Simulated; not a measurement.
ZnSe (wurtzite), relaxed with r2SCAN in a plane-wave code. The symmetry is P6_3mc (No. 186, hexagonal); a = 4.000 Å, c = 6.569 Å in the conventional setting, 22.75 Å³ an atom. Zn has 4 Se at 2.45–2.46 Å; Se has 4 Zn at 2.45–2.46 Å.

The axes x, y and z are those of this cell:
```
Zn Se
1.0
     3.99978    0.00000    0.00000
    -1.99989    3.46391    0.00000
     0.00000    0.00000    6.56950
Zn Se
2 2
Cartesian
  0.0000 2.3093 0.0031
  1.9999 1.1546 3.2878
  0.0000 2.3093 2.4605
  1.9999 1.1546 5.7453
```

Unstrained: PBE gives a direct gap of 1.333 eV at Γ. The r2SCAN gap is direct at Γ: 1.920 eV. HSE06 gives a direct gap of 2.461 eV at Γ. Meshes: PBE 12×12×4, r2SCAN 12×12×4, HSE06 6×6×4. Strains are changes of length per length. After each strain the atoms were relaxed again with r2SCAN within the symmetry that the strain leaves, so tilts or polar shifts that break it weren't tested; points keep the names that they have in the unstrained zone. (Simulation; spin polarisation is off.)

Q: For epitaxial -4.0 % in the xy plane, how far does the free direction move, and what happens to the gap?

A: The normal strain at zero normal stress is +2.44 %, 0.61 of the in-plane strain with the sign turned. PBE: the gap goes from 1.333 to 1.268 eV (-0.065 eV). r2SCAN: the gap goes from 1.920 to 1.841 eV (-0.079 eV). HSE06: the gap goes from 2.461 to 2.389 eV (-0.072 eV).

Q: Apply isotropic +1.5 % on every length. How far does the gap move, against the unstrained cell?

A: PBE: the gap goes from 1.333 to 1.152 eV (-0.181 eV); with r2SCAN the top three valence levels at Γ, grouped 2+1 from the top over 91 meV, become 2+1 over 83 meV. r2SCAN: the gap goes from 1.920 to 1.725 eV (-0.195 eV). HSE06: the gap goes from 2.461 to 2.256 eV (-0.205 eV). The r2SCAN energy rises by 8.9 meV an atom.

Q: For epitaxial +2.0 % in the xy plane, how far does the free direction move, and what happens to the gap?

A: The normal strain at zero normal stress is -1.11 %, 0.56 of the in-plane strain with the sign turned. PBE: the gap goes from 1.333 to 1.218 eV (-0.115 eV); with r2SCAN the top three valence levels at Γ, grouped 2+1 from the top over 91 meV, become 1+2 over 66 meV. r2SCAN: the gap goes from 1.920 to 1.797 eV (-0.123 eV). HSE06: the gap goes from 2.461 to 2.330 eV (-0.131 eV).

Q: Estimate what uniaxial +1.0 % along x, other directions held does to the gap.

A: PBE: the gap goes from 1.333 to 1.283 eV (-0.050 eV); with r2SCAN the top three valence levels at Γ, grouped 2+1 from the top over 91 meV, become 1+1+1 over 83 meV. r2SCAN: the gap goes from 1.920 to 1.867 eV (-0.053 eV). HSE06: the gap goes from 2.461 to 2.406 eV (-0.055 eV). The r2SCAN energy rises by 0.8 meV an atom.

Spin-orbit coupling is left out.

The meshes of the hybrids are coarse, so their gaps aren't converged to the digits shown.

The splittings at Γ are without spin-orbit coupling, which regroups them where it is of like size or larger.

Wall time of the runs with 4 atoms in the input: PBE single point (5 runs), 9.7 to 30 s each; r2SCAN single point (5 runs), 22 to 51 s each; HSE06 single point (5 runs), 4.4 to 6.8 min each. They ran on 2 threads (processor not recorded). The times give a sense of scale, and aren't a controlled comparison. The program was a development build.
